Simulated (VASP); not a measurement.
# Cu₂: excited state by fixed occupations

Cu₂, molecule in box, 2 atoms in the cell. PBE, excited states by fixed occupations; PAW potentials Cu (PBE set).

Electron moved: highest filled to lowest empty level; Vacuum (Å): 12.

## Input

INCAR.step1:
```
  PREC = Accurate
  ENCUT = 650
  EDIFF = 1E-6
  NELM = 200
  ALGO = Normal
  ISMEAR = 0
  SIGMA = 0.01
  LREAL = False
  LASPH = True
  LMAXMIX = 4
  LORBIT = 11
  LWAVE = True
  LCHARG = False
  GGA = PE
  ISYM = 0
  ISPIN = 2
  MAGMOM = 2*0
  NBANDS = 19
  NUPDOWN = 0
```

INCAR.step2:
```
  PREC = Accurate
  ENCUT = 650
  EDIFF = 1E-6
  NELM = 300
  ALGO = Damped
  ISMEAR = -2
  SIGMA = 0.01
  LREAL = False
  LASPH = True
  LMAXMIX = 4
  LORBIT = 11
  LWAVE = False
  LCHARG = False
  GGA = PE
  ISYM = 0
  ISPIN = 2
  MAGMOM = 2*0
  NBANDS = 20
  ISTART = 1
  TIME = 0.4
  LDIAG = False
  FERWE = 11*1 9*0
  FERDO = 10*1 1*0 1*1 8*0
```

INCAR.step3, as INCAR.step2 but for:
```
- FERWE = 11*1 9*0
- FERDO = 10*1 1*0 1*1 8*0
+ FERWE = 12*1 8*0
+ FERDO = 10*1 10*0
```

KPOINTS:
```
k-points
0
Gamma
  1 1 1
```

POSCAR:
```
Cu
1.0
   12.0000000000      0.0000000000      0.0000000000
    0.0000000000     12.3000000000      0.0000000000
    0.0000000000      0.0000000000     14.8200000000
Cu
2
Direct
    0.5000000000      0.5000000000      0.4251098200
    0.5000000000      0.5000000000      0.5748901800
```

Commands (each step's output is kept before the next begins):
```
cat potpaw_PBE.64/Cu/POTCAR > POTCAR
cp INCAR.step1 INCAR
mpirun -np 4 vasp_gam > vasp.out
cp WAVECAR WAVECAR.0
cp INCAR.step2 INCAR
mpirun -np 4 vasp_gam > vasp.out
cp WAVECAR.0 WAVECAR
cp INCAR.step3 INCAR
mpirun -np 4 vasp_gam > vasp.out
```

## Result

- Vertical excitation (eV): 2.18
- Triplet (eV): 1.98
- Singlet after spin purification (eV): 2.38

Limits: The excited determinant mixes singlet and triplet.

VASP 6.6.1 took 667 s on 4 cores (Intel Xeon Platinum 8259CL @ 2.50GHz (Skylake/Cascade Lake)), a shared host.
